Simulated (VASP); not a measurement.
VASP run on TbO2

System: TbO₂, 6 atoms in the cell.

VASP input. INCAR
```
ISMEAR = -1
SIGMA = 0.05
ISIF = 2
METAGGA = R2SCAN
LASPH = .TRUE.
ISPIN = 2
MAGMOM = 1*7 1*-7 4*0
NBANDS = 58
LMAXMIX = 6
NELM = 200
LREAL = .FALSE.
EDIFF = 1E-9
ALGO = Normal
LMIXTAU = .TRUE.
PREC = Accurate
ENCUT = 1000
ISTART = 1
ICHARG = 0
ADDGRID = .TRUE.
GGA_COMPAT = .FALSE.
NELMIN = 4
LORBIT = 11
```

KPOINTS
```
mesh
0
Gamma
4 4 3
0 0 0
```

POSCAR
```
TbO2
1.0
     3.691097    0.000000    0.000000
     0.000000    3.691097    0.000000
     0.000000    0.000000    5.220000
Tb O
2 4
Direct
  0.000000 0.000000 0.000000
  0.500000 0.500000 0.500000
  0.000000 0.500000 0.250000
  0.500000 0.000000 0.250000
  0.000000 0.500000 0.750000
  0.500000 0.000000 0.750000
```

Potentials (PBE.64), in the order of POSCAR: Tb_h O_h_GW

The WAVECAR comes from an earlier, cheaper step on the same cell.

Results

```yaml
Pressure: 6.13 GPa
Free_energy_TOTEN: -121.8724 eV
Energy_σ→0: -121.8719 eV
Smearing_term_TS: 0.2 meV/atom
Net_moment: 0.00 μB
Gap_on_the_mesh: 0.42 eV
Valence_electrons: 62
Irreducible_k-points: 12
```

Stress tensor in GPa, compression positive:
```
6.39 0.00 0.00
0.00 6.39 0.00
0.00 0.00 5.62
```

VASP prints the stress at a fixed plane-wave basis, so it holds the Pulay stress of this cutoff.

A gap read on the mesh is an upper bound of this method's gap, since the mesh can miss a band edge. The k-mesh is modest, so these values aren't fully converged in k. Spin–orbit coupling is left out; with heavy elements it can shift the gap and split levels by tenths of an eV. With an open f shell the self-consistent state may not be the lowest one. Potentials made with PBE were used with another functional. Semilocal functionals give gaps that mostly lie well below measured ones.

Cost: the VASP run behind this (6 atoms in its input) needed 15 min (wall time) on one MPI rank (processor not recorded). The command was `vasp_std`. The host was shared, so the time is rough.
